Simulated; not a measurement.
All numbers below come from an electronic-structure code, DFT PBE, scalar-relativistic, plane waves, PAW, and for the lanthanide a 4f-in-core norm-conserving potential. Several structures of TbO were relaxed, and the powder pattern of one of them was computed from 10° to 70° in 2θ (λ = 1.5406 Å; lines under 1 % are left out).

Cu Kα1 powder pattern (kinematic, no thermal factors).
2θ (°) (relative intensity): 13.31 (39), 26.80 (74), 28.07 (52), 30.53 (100), 34.04 (60), 38.66 (7), 39.59 (96), 40.68 (14), 43.84 (5), 44.20 (16), 49.72 (23), 52.45 (58), 55.23 (4), 55.94 (23), 56.19 (13), 56.43 (13), 58.03 (2), 58.26 (2), 62.71 (9), 63.32 (13), 63.55 (13), 64.20 (11), 65.31 (24), 67.57 (18)

Task: Which structure gives it?
A.

```
Tb O
1.0
     1.63556   -6.64764    0.00000
     1.63556    6.64764    0.00000
     0.00000    0.00000    3.25840
Tb O
2 2
Direct
  0.14258 0.85742 0.25000
  0.85742 0.14258 0.75000
  0.31899 0.68101 0.25000
  0.68101 0.31899 0.75000
```

B.

```
Tb O
1.0
     2.97728    0.00000    0.00000
     0.00000    2.97728    0.00000
     0.00000    0.00000    2.97728
Tb O
1 1
Direct
  0.50000 0.50000 0.50000
  0.00000 0.00000 0.00000
```

C.

```
Tb O
1.0
     3.28619    0.00000    0.00000
    -1.64310    2.84593    0.00000
     0.00000    0.00000    3.12438
Tb O
1 1
Cartesian
  1.6431 0.9486 0.0000
  0.0000 0.0000 1.5622
```

D.

```
Tb O
1.0
     0.00000    2.42193    2.42193
     2.42193    0.00000    2.42193
     2.42193    2.42193    0.00000
Tb O
1 1
Direct
  0.00000 0.00000 0.00000
  0.50000 0.50000 0.50000
```

Result: A. Its strongest line, at 2θ = 30.53°, has d = λ/(2 sin θ) = 2.926 Å and is the (0 2 1) reflection of the conventional Cmcm cell with a = 3.271 Å, b = 13.295 Å, c = 3.258 Å. The others have their strongest lines at 42.9° (B); 43.0° (C); 32.0° (D).

The cells needn't be stable.

The lanthanide is trivalent by construction, without f bands, f moments or other valences.
